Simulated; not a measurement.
This Te₂Pd₃ structure is the end of a relaxation. The cell was found from a structure generator's guess, not taken from experiment.

Method: DFT PBE, scalar-relativistic, plane waves, PAW. Cutoff 420 eV, Γ-centred mesh, Gaussian smearing, no spin polarisation.

```
CELL_PARAMETERS angstrom
3.98348 0.00000 0.00000
0.00000 3.98348 0.00000
0.00000 0.00000 6.62691
ATOMIC_POSITIONS crystal
Te 0.50000 0.00000 0.28108
Te 0.00000 0.50000 0.71892
Pd 0.00000 0.00000 0.00000
Pd 0.50000 0.00000 0.69834
Pd 0.00000 0.50000 0.30166
```

Energies over the elements count from the elements' standard structures at the same level, with no fitted energy shifts.

Problem. Find its symmetry and describe it.

Solution. P-4m2 (No. 115). Conventional cell: a = 3.983 Å, c = 6.627 Å. Around Te lie 7 Pd at 2.73–2.82 Å; Pd on a site of symmetry -4m2 has 4 Te at 2.73 Å and 4 Pd at 2.82 Å; Pd on a site of symmetry 2mm has 5 Te at 2.77–2.82 Å and 2 Pd at 2.82 Å.

Problem. How far does it lie from the elements in energy?

Solution. −0.27 eV/atom. It lies below the elements, which doesn't yet make it stable against other compounds or structures.

Problem. Is it a metal?

Solution. Yes, bands cross the Fermi level on the 10×10×6 mesh.

The last run used a 10×10×6 mesh (in the run's order of axes) for its 5-atom cell and Gaussian smearing of 0.10 eV. Spin–orbit coupling, which can matter for Te, is left out. The reference form of Te is held partly by dispersion forces, which this level lacks. A later test with randomly moved atoms came back to the same energy, though modes that don't fit the test's cell weren't probed.

Wall times with 5 atoms in the input, where recorded: PBE single point (2 runs), 5.4 to 22 s each; PBE cell relaxation, 62 s. They ran on one thread of Intel Xeon Platinum 8488C (Sapphire Rapids). Launch command: `dft run input.yaml --threads 1 --pin off --max-ram 3072MiB --backend cpu --events-out ev --progress --plain --runs-dir out`. This isn't a like-for-like benchmark. The hosts were shared, so the times are rough. The program was a development build.
